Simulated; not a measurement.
# BaO (polaron in a rocksalt host): forces, levels, charges and fields

The system is BaO (polaron in a rocksalt host), a host cell with one defect or trapped charge. Wanted, at the geometry given: its forces, its levels, and how its atoms share the electrons.

Program: an electronic-structure code. Level of theory: DFT, PBE, with U_eff = 6.95 eV on O p, collinear spin, plane waves, PAW. These are calculated values, not measurements.

## 1. The system as given

The structure is cubic, space group Im-3m (No. 229). Conventional cell: a = 10.997 Å, b = 10.997 Å, c = 10.997 Å, α = 90.00°, β = 90.00°, γ = 90.00°. Around Ba (site symmetry 4mm) lie 6 O at 2.64 to 2.86 Å. Ba (site symmetry -4m2) has 6 O at 2.75 Å as nearest neighbours. Ba (site symmetry -3m) has 6 O at 2.75 Å as nearest neighbours. O (site symmetry mm2) is surrounded by 6 Ba at 2.75 Å. O (site symmetry 4/mmm) is surrounded by 6 Ba at 2.64 to 2.75 Å. O (site symmetry m-3m) has 6 Ba at 2.86 Å as nearest neighbours.

Coordinates:

```cif
data_structure
_symmetry_space_group_name_H-M 'P 1'
_symmetry_Int_Tables_number 1
_cell_length_a 9.5238
_cell_length_b 9.5238
_cell_length_c 9.5238
_cell_angle_alpha 109.471
_cell_angle_beta 109.471
_cell_angle_gamma 109.471
_cell_volume 664.98
loop_
_atom_site_label
_atom_site_type_symbol
_atom_site_fract_x
_atom_site_fract_y
_atom_site_fract_z
_atom_site_occupancy
Ba1 Ba 0.99038 0.99038 0.00000 1
Ba2 Ba 0.99038 0.25000 0.74038 1
Ba3 Ba 0.00000 0.50000 0.50000 1
Ba4 Ba 0.00000 0.75000 0.25000 1
Ba5 Ba 0.25000 0.99038 0.74038 1
Ba6 Ba 0.25000 0.25000 0.50000 1
Ba7 Ba 0.25000 0.50962 0.25962 1
Ba8 Ba 0.25000 0.75000 0.00000 1
Ba9 Ba 0.50000 0.00000 0.50000 1
Ba10 Ba 0.50962 0.25000 0.25962 1
Ba11 Ba 0.50962 0.50962 0.00000 1
Ba12 Ba 0.50000 0.75000 0.75000 1
Ba13 Ba 0.75000 0.00000 0.25000 1
Ba14 Ba 0.75000 0.25000 0.00000 1
Ba15 Ba 0.75000 0.50000 0.75000 1
Ba16 Ba 0.75000 0.75000 0.50000 1
O1 O 0.50000 0.50000 0.50000 1
O2 O 0.50000 0.75000 0.25000 1
O3 O 0.50000 0.00000 0.00000 1
O4 O 0.50000 0.25000 0.75000 1
O5 O 0.75000 0.50000 0.25000 1
O6 O 0.75000 0.75000 0.00000 1
O7 O 0.75000 0.00000 0.75000 1
O8 O 0.75000 0.25000 0.50000 1
O9 O 0.00000 0.50000 0.00000 1
O10 O 0.00000 0.75000 0.75000 1
O11 O 0.00000 0.00000 0.50000 1
O12 O 0.00000 0.25000 0.25000 1
O13 O 0.25000 0.50000 0.75000 1
O14 O 0.25000 0.75000 0.50000 1
O15 O 0.25000 0.00000 0.25000 1
O16 O 0.25000 0.25000 0.00000 1
```

The cell carries a charge of +1 e on a uniform background.

The run starts from a saved solution of this cell (checkpoint.read), perhaps found on another mesh. That solution has O32 up. It was the lowest of 2 states met in 5 starts.

## 2. Self-consistent run

The input, input.yaml:

```yaml
crystal:
  lattice:
    - [-5.49857478, 5.49857478, 5.49857478]
    - [5.49857478, -5.49857478, 5.49857478]
    - [5.49857478, 5.49857478, -5.49857478]
  atoms:
    - { symbol: Ba, position: [0.990375067, 0.990375067, 0.0] }
    - { symbol: Ba, position: [0.990375067, 0.25, 0.740375067] }
    - { symbol: Ba, position: [0.0, 0.5, 0.5] }
    - { symbol: Ba, position: [0.0, 0.75, 0.25] }
    - { symbol: Ba, position: [0.25, 0.990375067, 0.740375067] }
    - { symbol: Ba, position: [0.25, 0.25, 0.5] }
    - { symbol: Ba, position: [0.25, 0.509624933, 0.259624933] }
    - { symbol: Ba, position: [0.25, 0.75, 0.0] }
    - { symbol: Ba, position: [0.5, 0.0, 0.5] }
    - { symbol: Ba, position: [0.509624933, 0.25, 0.259624933] }
    - { symbol: Ba, position: [0.509624933, 0.509624933, 0.0] }
    - { symbol: Ba, position: [0.5, 0.75, 0.75] }
    - { symbol: Ba, position: [0.75, 0.0, 0.25] }
    - { symbol: Ba, position: [0.75, 0.25, 0.0] }
    - { symbol: Ba, position: [0.75, 0.5, 0.75] }
    - { symbol: Ba, position: [0.75, 0.75, 0.5] }
    - { symbol: O, position: [0.5, 0.5, 0.5] }
    - { symbol: O, position: [0.5, 0.75, 0.25] }
    - { symbol: O, position: [0.5, 0.0, 0.0] }
    - { symbol: O, position: [0.5, 0.25, 0.75] }
    - { symbol: O, position: [0.75, 0.5, 0.25] }
    - { symbol: O, position: [0.75, 0.75, 0.0] }
    - { symbol: O, position: [0.75, 0.0, 0.75] }
    - { symbol: O, position: [0.75, 0.25, 0.5] }
    - { symbol: O, position: [0.0, 0.5, 0.0] }
    - { symbol: O, position: [0.0, 0.75, 0.75] }
    - { symbol: O, position: [0.0, 0.0, 0.5] }
    - { symbol: O, position: [0.0, 0.25, 0.25] }
    - { symbol: O, position: [0.25, 0.5, 0.75] }
    - { symbol: O, position: [0.25, 0.75, 0.5] }
    - { symbol: O, position: [0.25, 0.0, 0.25] }
    - { symbol: O, position: [0.25, 0.25, 0.0] }
  symmetry: { detect: false, time_reversal: true }
kpoints:
  mp_grid: { grid: [3, 3, 3], shift: [0.5, 0.5, 0.5] }
magnetization:
  spin_polarized: true
  initial_magnetization: 1.0
scf:
  occupations: { method: fermi_dirac, width: 0.0135 }
  lower_state_search: "off"
  max_iter: 200
hamiltonian:
  pseudopotentials: { kind: paw }
  xc: pbe
  hubbard:
    projectors: all-electron-ortho-atomic
    sites: [{ species: O, l: p, u_eff: 6.95 }]
basis:
  ecutwfc: 420
  fft_grid_basis: typed
total_charge: 1
output:
  forces: true
  stress: true
  eigenvalues: true
  bader: true
  populations: true
  elf: true
  write_potential: true
  volumetric_format: npy
  dos:
    e_range: [-12, 8]
    de: 0.05
    projected: { site_lists: { Ba: [Ba], O: [O] } }
checkpoint:
  read: saved_state
```

What it wrote:

```text
[... 1 line left out ...]
Warning: RAYON_NUM_THREADS=4 ignored (pool sized by the plan → 4); use --threads N
Ba: projections on atomic orbitals take those of the free atom [Kr 4d10] 5s2 5p6 6s2, of charge +0.00 (hamiltonian.pseudopotentials.projection_atoms); the dataset's partial waves leave at most 9.7e-6 of an orbital's norm unspanned inside its sphere
O: projections on atomic orbitals take those of the free atom [He] 2s2 2p4, of charge +0.00 (hamiltonian.pseudopotentials.projection_atoms); the dataset's partial waves leave at most 1.9e-8 of an orbital's norm unspanned inside its sphere
Engine: dft, x86_64-unknown-linux-gnu
Pseudopotentials: kind: paw
Pseudopotential: Ba, paw, valence charge 10, recommended cutoff 420 eV (normal), Ba.paw
Pseudopotential: O, paw, valence charge 6, recommended cutoff 420 eV (normal), O.paw
Functional definition: PBE
  parameter kappa = 0.804
  parameter beta = 0.06672455060314922
  exchange = pbe_x(kappa = kappa, mu = beta*pi^2/3)
  correlation = pbe_c(beta = beta)
Crystal: 32 atoms, lattice volume = 664.983 Å³
Basis set: ecut = 420 eV, 12887 PW (Γ), exchange–correlation on 128×128×128 points (8 copies of the dense FFT grid, shifted against one another)
Bands: 160, of which v1, the nominal top of the filled ones, is band 128 counted from 1 (127 counted from 0)
Symmetry: 1 space group operations
k-points: 14 of 27 (time reversal used)
Non-local potential: Ba, projectors of the file, l = 0: 3, l = 1: 2, l = 2: 2, l = 3: 2
Non-local potential: O, projectors of the file, l = 0: 2, l = 1: 2, l = 2: 1
PAW form: soft (Blöchl's): semilocal exchange-correlation on the pseudo side does not see the compensation charge
PAW one-centre angular grid: Ba, 194 points (default); XC on 64 Gauss nodes
PAW one-centre angular grid: O, 110 points (default); XC on 64 Gauss nodes
Initial density: read from a saved state, or passed on in memory by an earlier SCF of this step, an earlier step, the calling program or the single point that the run made first
Starting moments: Σ|m| = 1 μB on 32 of 32 sites; this step starts from the density that it was given
Initial wavefunctions: pseudopotential atomic-orbital guess
Functional: x = pbe(κ = 0.804, μ = 0.2195149727645171), c = pbe(β = 0.06672455060314922)
iter 1 solved again at ethr=4.39e-6 eV; its pass at ethr=3.10e-3 eV (dr2=1.12e-2 eV) is discarded
SCF iter   1: F=—  HF=-104294.507916 eV  |F-HF|=—  |Δ(HF+E_count)|=         —  Δρ=4.81e-3 (↑1.15e-3 ↓4.81e-3)  dr2=1.07e-2  dr2_m=3.87e-2  M=1.000 μB ∫|m|=1.136 μB  β_m=0.30  ethr=4.39e-6  ⟨swp⟩=9.7  Hψ=37499  notcnv=0  defer=78
preconditioner: auto → Resta (q_TF=auto, 2.325 Å⁻¹)  ε∞=3.8  [insulator: Δε(μ)=2.653 eV  Ē_g=12.746 eV  σ=0.013 eV  W_gap=1.00  n_scr=140 (ndim 8)  ℏωp=21.5 eV  f_vac=0.013  D(μ)=0.00/eV (n_scr^D=0)  ε∞_Penn≈3.8]
spin=Collinear: Resta preconditioning applied to the charge; magnetization (m = ρ↑ − ρ↓) channel mixes plain (no charge-response kernel on spin).
SCF iter   2: F=—  HF=-104294.748991 eV  |F-HF|=—  |Δ(HF+E_count)|=   2.41e-1  Δρ=3.37e-3 (↑7.96e-4 ↓3.37e-3)  dr2=4.79e-3  dr2_m=1.88e-2  M=1.000 μB ∫|m|=1.105 μB  β_m=0.30  ethr=4.18e-6  ⟨swp⟩=3.7  Hψ=9340  notcnv=0  defer=354
[... 7 lines left out ...]
spin-set hold released at iteration 8 (site moments contracting): the magnetisation degrees of freedom join the quasi-Newton model from the next iteration; the mixer history was flushed
[... 2 lines left out ...]
iter 11 did not close the SCF: its close was put off for a magnetic moment that had not settled (scf_convergence_deferred on its scf_iter line)
SCF iter  11: F=-104295.112092 eV  HF=-104295.112092 eV  |F-HF|=7.17e-8  |Δ(HF+E_count)|=   1.29e-6  Δρ=1.50e-6 (↑1.50e-6 ↓1.26e-6)  dr2=2.75e-8  dr2_m=5.77e-9  M=1.000 μB ∫|m|=1.064 μB  β_m=0.91  ethr=2.40e-11  ⟨swp⟩=5.8  Hψ=27979  notcnv=0
SCF iter  12: F=-104295.112092 eV  HF=-104295.112092 eV  |F-HF|=1.97e-8  |Δ(HF+E_count)|=   9.67e-8  Δρ=1.29e-6 (↑1.09e-6 ↓1.29e-6)  dr2=2.99e-8  dr2_m=4.70e-10  M=1.000 μB ∫|m|=1.064 μB  ethr=1.08e-11  ⟨swp⟩=5.7  Hψ=26918  notcnv=0
SCF 1 converged in 12 iterations: F = -104295.112092 eV  dr2 = 2.99e-8
SCF converged after 12 iterations
Magnetization: 1.0000 μB (128.0000 up, 127.0000 down)
Absolute magnetization: 1.0643 μB (∫|ρ↑−ρ↓|, with the PAW one-centre terms)
Spin contamination: 0.0025 ħ² per cell (⟨S²⟩ above its minimum at these occupations)
Per-site moments (μB) at R_I (Å): [(0.003747986829885258, 1.090419231946283), (0.003746226106292483, 1.090419231946283), (-7.318413466703998e-5, 1.134081048375), (-7.337635381047958e-5, 1.134081048375), (0.003748388239106012, 1.090419231946283), (-7.799308632818942e-6, 1.1340810483750001), (0.003748388205615316, 1.0904192319462833), (-1.4264271918355016e-5, 1.134081048375), (-7.318415244873301e-5, 1.134081048375), (0.0037462260130093875, 1.0904192319462833), (0.003747986835470885, 1.0904192319462838), (-7.337632401489076e-5, 1.1340810483749997), (-7.322545950939578e-5, 1.134081048375), (-7.819283823892129e-6, 1.134081048375), (-7.322548890730355e-5, 1.1340810483749997), (-7.863269166414146e-6, 1.1340810483749997), (0.00012790667324536072, 1.1340810483750001), (0.00014325928006327307, 1.134081048375), (0.00014465650406821938, 1.1340810483749997), (0.00012722144645492154, 1.1340810483750001), (0.00012766699022546022, 1.134081048375), (0.00513271039312447, 1.090419231946283), (0.0001276672532406786, 1.134081048375), (0.005131442123327794, 1.090419231946283), (0.00014465613602832977, 1.1340810483749997), (0.0001432596466956013, 1.134081048375), (0.000127907136979985, 1.1340810483749997), (0.0001272210956699186, 1.134081048375), (0.00014369387166659025, 1.1340810483750001), (0.0051329170798842475, 1.090419231946283), (0.00014369436778276763, 1.134081048375), (0.9164127714212882, 1.1777428648037167)]
Free energy (F): -104295.112092 eV
Harris-Foulkes:  -104295.112092 eV  (|F-HF|=1.97e-8)
Internal energy: -104295.112092 eV  (E = F + TS)
E sigma→0 (E₀):  -104295.112092 eV
Fermi energy:    8.562719 eV
--- Per-component energies (eV) ---
  E_band       = -344.825268
  E_kinetic    = 5558.300590
  E_local      = -8984.052505  (includes V_loc(G=0)·N_el)
  E_nonlocal   = 1686.573170
  E_hartree    = 3262.673118
  E_xc         = -3906.132464
  E_vxc        = -3722.928031  (∫ρ·V_xc dr)
  E_hubbard    = 22.220998  (on-site DFT+U / exact-exchange correction)
  E_vhub       = -261.853139  (the Hubbard potential's part of the band-sum identity)
  E_paw        = -86144.962519  (= ΣΔE_a)
  E_vpaw       = -1146.236960  (= ΣTr[D̂ρ^β])
  E_aug_tail   = 0.039739  (compensation charges beyond the density's cutoff)
  E_ewald      = -15789.772219
  E_smearing   = -0.000000  (= −TS)
  E_closure    = -0.000000  (closes the sum)
  E_deformation_potential = 19.255529  (in the stress; not in F)
  Σ components = -104295.112092   (vs F -104295.112092, Δ=0.00e0)
--- Forces (eV/Å), atoms counted from 1 ---
  atom   1  Ba     0.03498820    -0.03497746    -0.21059346
  atom   2  Ba    -0.03498217    -0.21060173    -0.03497762
  atom   3  Ba    -0.00580895    -0.00580761    -0.00001133
  atom   4  Ba     0.00581231    -0.00000132    -0.00580702
  atom   5  Ba    -0.21059302    -0.03498266     0.03498917
  atom   6  Ba    -0.00000017    -0.00000006     0.00000008
  atom   7  Ba     0.21059301     0.03498275    -0.03498907
  atom   8  Ba     0.00000017     0.00000017     0.00000001
  atom   9  Ba     0.00580872     0.00580722     0.00001134
  atom  10  Ba     0.03498224     0.21060173     0.03497768
  atom  11  Ba    -0.03498797     0.03497784     0.21059347
  atom  12  Ba    -0.00581238     0.00000132     0.00580696
  atom  13  Ba     0.00000997     0.00581222     0.00580777
  atom  14  Ba     0.00000023     0.00000007    -0.00000001
  atom  15  Ba    -0.00000997    -0.00581231    -0.00580788
  atom  16  Ba    -0.00000022    -0.00000017    -0.00000008
  atom  17  O     -0.09741092    -0.09742424     0.00000096
  atom  18  O     -0.12819512    -0.01782387    -0.12819783
  atom  19  O      0.12818018    -0.12819354    -0.01782386
  atom  20  O      0.09742024     0.00000098    -0.09742330
  atom  21  O     -0.00000004    -0.09742164    -0.09741131
  atom  22  O      0.00000002     0.00000001     0.00000000
  atom  23  O      0.00000004     0.09742165     0.09741131
  atom  24  O     -0.00000002    -0.00000002     0.00000000
  atom  25  O     -0.12818016     0.12819358     0.01782386
  atom  26  O      0.12819513     0.01782387     0.12819783
  atom  27  O      0.09741090     0.09742420    -0.00000096
  atom  28  O     -0.09742024    -0.00000098     0.09742330
  atom  29  O      0.01782481     0.12818955    -0.12817894
  atom  30  O     -0.00000003    -0.00000001    -0.00000000
  atom  31  O     -0.01782481    -0.12818955     0.12817894
  atom  32  O     -0.00000002    -0.00000003    -0.00000001
  max |Σ_I F_I| component: 4.86e-8 eV/Å
--- Stress (GPa, compression-positive) ---
        3.332641       0.068113      -0.068127
        0.068113       3.332689       0.068110
       -0.068127       0.068110       3.332651
  P = ⅓ Tr σ = 3.3327 GPa (33.327 kbar)
--- Band table (eV; the first three rows and the last of 28) ---
[... 4 lines left out ...]
Occupation matrices written to <dir>
--- Löwdin populations: 32 sites ---
  site symbol       q [e]    m [muB]
     0     Ba      8.2422     0.0020
     1     Ba      8.2422     0.0020
     2     Ba      8.2521    -0.0001
     3     Ba      8.2521    -0.0001
     4     Ba      8.2422     0.0020
     5     Ba      8.2554    -0.0001
     6     Ba      8.2422     0.0020
     7     Ba      8.2561    -0.0001
     8     Ba      8.2521    -0.0001
     9     Ba      8.2422     0.0020
    10     Ba      8.2422     0.0020
    11     Ba      8.2521    -0.0001
    12     Ba      8.2521    -0.0001
    13     Ba      8.2554    -0.0001
    14     Ba      8.2521    -0.0001
    15     Ba      8.2554    -0.0001
    16      O      7.4377     0.0002
    17      O      7.4380     0.0001
    18      O      7.4380     0.0001
    19      O      7.4377     0.0002
    20      O      7.4377     0.0002
    21      O      7.4393     0.0050
    22      O      7.4377     0.0002
    23      O      7.4393     0.0050
    24      O      7.4380     0.0001
    25      O      7.4380     0.0001
    26      O      7.4377     0.0002
    27      O      7.4377     0.0002
    28      O      7.4380     0.0001
    29      O      7.4393     0.0050
    30      O      7.4380     0.0001
    31      O      6.7977     0.9771
  spilling = 0.018203 (of n_electrons = 255.000000)
--- Bader charges: 32 sites ---
  site symbol  charge [e]  shift [e]    m [muB]
     0     Ba      1.5629     0.0000     0.0068
     1     Ba      1.5629     0.0000     0.0068
     2     Ba      1.5567     0.0000    -0.0002
     3     Ba      1.5567     0.0000    -0.0002
     4     Ba      1.5629     0.0000     0.0069
     5     Ba      1.5536     0.0000     0.0000
     6     Ba      1.5630     0.0000     0.0069
     7     Ba      1.5524     0.0000    -0.0001
     8     Ba      1.5567     0.0000    -0.0002
     9     Ba      1.5629     0.0000     0.0068
    10     Ba      1.5629     0.0000     0.0068
    11     Ba      1.5567     0.0000    -0.0002
    12     Ba      1.5567     0.0000    -0.0002
    13     Ba      1.5536     0.0000     0.0000
    14     Ba      1.5567     0.0000    -0.0002
    15     Ba      1.5536     0.0000     0.0000
    16      O     -1.5401     0.0000     0.0001
    17      O     -1.5407     0.0000     0.0001
    18      O     -1.5406     0.0000     0.0001
    19      O     -1.5401     0.0000     0.0001
    20      O     -1.5401     0.0000     0.0001
    21      O     -1.5286     0.0000     0.0049
    22      O     -1.5401     0.0000     0.0001
    23      O     -1.5286     0.0000     0.0049
    24      O     -1.5406     0.0000     0.0001
    25      O     -1.5407     0.0000     0.0001
    26      O     -1.5401     0.0000     0.0001
    27      O     -1.5401     0.0000     0.0001
    28      O     -1.5407     0.0000     0.0001
    29      O     -1.5287     0.0000     0.0049
    30      O     -1.5407     0.0000     0.0001
    31      O     -0.8607     0.0000     0.9447
  estimated error of the sums over rays = 2.2e-4 e
```

Wall time 6.8 min (4 threads of an x86-64 CPU, shared host); peak memory 3.9 GiB.

## 3. Forces

The largest forces, with each atom's nearest neighbour:

```tsv
atom	force (eV/Å)	nearest	distance (Å)	direction
Ba10	0.216	O24	2.64	towards it
Ba2	0.216	O24	2.64	towards it
Ba5	0.216	O30	2.64	towards it
Ba7	0.216	O30	2.64	towards it
Ba11	0.216	O22	2.64	towards it
Ba1	0.216	O22	2.64	towards it
O26	0.182	Ba3	2.75	(others are as near)
O18	0.182	Ba8	2.75	(others are as near)
```

## 4. Total and projected density of states

Counts of states in windows (eV from the Fermi level; tetrahedra), total and projected:

```tsv
from	to	total	up	down	Ba s	O p
-8.0	-7.0	1.00	1.00	0.00	0.01	0.86
-7.0	-6.0	0.00	0.00	0.00	0.00	0.00
-6.0	-5.0	4.00	2.00	2.00	0.08	3.63
-5.0	-4.0	0.00	0.00	0.00	0.00	0.00
-4.0	-3.0	3.23	1.63	1.61	0.23	2.81
-3.0	-2.0	59.65	29.82	29.80	2.10	52.70
-2.0	-1.0	27.14	13.57	13.57	0.24	23.93
-1.0	0.0	0.00	0.00	0.00	0.00	0.00
0.0	1.0	0.00	0.00	0.00	0.00	0.00
1.0	2.0	1.00	0.00	1.00	0.07	0.80
2.0	3.0	1.71	0.87	0.84	0.00	0.01
3.0	4.0	7.89	4.04	3.85	0.12	0.12
4.0	5.0	18.83	9.51	9.30	2.15	0.79
5.0	6.0	16.13	8.01	8.11	3.74	0.70
```

## 5. Who holds the electrons, and the spin

Gathered by element (positive charge: electrons given up): Löwdin charges also hold the electrons that the projection spills.

```tsv
element	atoms	Bader charge (e)	Bader volume (Å³)	Löwdin charge (e)	Bader moment, size (μB)
Ba	16	+1.55 to +1.56	24.3 to 24.7	+1.74 to +1.76	0.00 to 0.01
O	16	-1.54 to -0.86	16.4 to 17.3	-1.44 to -0.80	0.00 to 0.94
```

Löwdin charges rest on a small set of atomic orbitals that misses 1.8 % of the electrons, so they need not add up to the cell's charge and can differ from Bader's even in sign.

Eigenvalues of the corrected shells' occupation matrices (the six least like closed shells):

```tsv
atom	shell	spin	eigenvalues
O17	p	up	0.92 0.93 0.93
O17	p	down	0.92 0.93 0.93
O18	p	up	0.92 0.93 0.93
O18	p	down	0.92 0.93 0.93
O22	p	up	0.93 0.93 0.93
O22	p	down	0.92 0.93 0.93
O24	p	up	0.93 0.93 0.93
O24	p	down	0.92 0.93 0.93
O30	p	up	0.93 0.93 0.93
O30	p	down	0.92 0.93 0.93
O32	p	up	0.97 0.97 0.98
O32	p	down	0.02 0.96 0.96
```

The main site moments: O32 up.

## 6. Real-space fields

Maps in the plane spanned by b and c at height 0.250 along a (axes of the input's cell), one cell: b runs left to right (26 points from zero), c bottom to top (26 points), 109° apart. Inside the augmentation spheres the fields are the smooth ones.

Valence density. Ten steps from '0' (0.01 e/Å³) to '9' (6.98 e/Å³), finer at the low end (step k begins (100^(k/10) - 1)/99 of the way up):
```
00014798520000013665664200
01113565210000113566652100
23222332100012223455421011
55432110000134443222100124
66642000001357753110000256
46641000012589963100001466
36631000013699852100002564
66420000113577531000013566
64210012223444310001123466
32101245543222100012333344
10012566653110000135654221
00024665663100001358974210
00135633653100002479974200
00136656642000012479853100
01135666521001122456531000
22234554210123443333210001
44432221001246664321100013
77531100002466665310000135
99631000013663465200001258
98521000014664664100001369
75310000024666652000011357
43100001123455421001222344
21000123322232110124554322
00001256531110001256665311
00002589741000002466566310
00013799731000013563365310
```

Spin density, at every second point. Values in e/Å³, 13 rows by 13 columns:
```
 0.00  0.01  0.07 -0.01  0.05  0.01  0.00  0.00  0.00  0.00  0.00  0.00  0.00
 0.00  0.00  0.00  0.00  0.00  0.00  0.00  0.00  0.00  0.00  0.00  0.00  0.00
 0.00  0.00  0.00  0.00  0.00  0.00  0.00  0.00  0.00  0.00  0.00  0.00  0.00
 0.00  0.00  0.00  0.00  0.00  0.00  0.00  0.00  0.00  0.00  0.00  0.00  0.00
 0.00  0.00  0.00  0.00  0.00  0.00  0.00  0.00  0.00  0.00  0.00  0.00  0.00
 0.00  0.00  0.00  0.00  0.00  0.00  0.00  0.00  0.00  0.00  0.01  0.00  0.00
 0.00  0.00  0.00  0.00  0.00  0.00  0.00  0.00  0.00  0.01  0.00  0.00  0.00
 0.00  0.00  0.00  0.00  0.00  0.00  0.00  0.00  0.00  0.00  0.00  0.00  0.00
 0.00  0.00  0.00  0.00  0.00  0.00  0.00  0.00  0.00  0.00  0.00  0.00  0.00
 0.00  0.00  0.00  0.00  0.00  0.00  0.00  0.00  0.00  0.00  0.00  0.00  0.00
 0.00  0.00  0.00  0.00  0.00  0.00  0.00  0.00  0.00  0.00  0.00  0.00  0.00
 0.00  0.00  0.02  0.07  0.05  0.03  0.00  0.00  0.00  0.00  0.00  0.00  0.00
 0.00  0.01  0.19  2.07  1.07  0.04  0.00  0.00  0.00  0.00  0.00  0.00  0.00
```

Atoms within 0.2 Å of the plane, in fractions of b and c: Ba at (0.99, 0.74), Ba at (0.25, 0.50), Ba at (0.51, 0.26), Ba at (0.75, 0.00), O at (0.50, 0.75), O at (0.75, 0.50), O at (0.00, 0.25), O at (0.25, 0.00).

At the density minimum on some short contacts:

```tsv
contact	length (Å)	minimum at (fraction)	density (e/Å³)	ELF
Ba1–O22	2.643	0.53	0.263	0.13
```

## 7. Summary of results

| quantity | value |
| --- | --- |
| largest force | 0.216 eV/Å on Ba |
| gap (mesh) | 2.71 eV, indirect or between the spins |
| least direct gap | 2.82 eV |
| gap on the mesh, spin up / down | 3.83 / 2.71 eV |
| Bader charges | Ba +1.55 to +1.56, O -1.54 to -0.86 e |
| net moment | 1.00 μB per cell |
| largest moment | 0.94 μB on O (Bader basin) |

It is gapped: 2.71 eV, with the least direct gap at 2.82 eV. With forces up to 0.22 eV/Å (on Ba), a relaxation would move the atoms. By Bader's partition Ba gives up most (+1.56 e) and O takes most (-1.50 e). At the density minimum between Ba and O (2.64 Å) the ELF is 0.13 and the density 0.26 e/Å³, a closed-shell (ionic or weak) contact.

Caveats: charged cell with a uniform background.
